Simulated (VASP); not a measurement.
Here is a VASP 6.6.1 calculation.

Contents of INCAR:

```
PREC = Accurate ; ENCUT = 520
EDIFF = 1E-7 ; ISMEAR = 1
SIGMA = 0.1 ; LREAL = False
LASPH = True ; NELM = 100
ALGO = Fast ; ISIF = 2
LWAVE = False ; LCHARG = True
GGA = PE ; LELF = True
LVHAR = True ; NBANDS = 24
```

File KPOINTS:

```
Automatic mesh
0
Gamma
  21 21 9
```

The input POSCAR:

```
Os
1.0
    2.7517245238      0.0000000000      0.0000000000
   -1.3758622619      2.3830633419      0.0000000000
    0.0000000000      0.0000000000      8.7965467792
Os
4
Direct
    0.0000000000      0.0000000000      0.0000000000
    0.3333333333      0.6666666667      0.2500000000
    0.6666666667      0.3333333333      0.5000000000
    0.3333333333      0.6666666667      0.7500000000
```

Potentials or basis: VASP PAW PBE potentials, release 64 (Os).

Run with:

```console
$ cat potpaw_PBE.64/Os/POTCAR > POTCAR
$ mpirun -np 1 vasp_std > vasp.out
```

(1) Estimate the pressure.

(2) Estimate the band gap on the k mesh.

Answers

(1) -2.7 GPa.

(2) none (metal or under the smearing width).

The PBE single point behind this (4 atoms in its input) needed 2.8 min (wall time) on one MPI rank of Intel Xeon 6975P-C (Granite Rapids). The host was shared, so the time is rough.
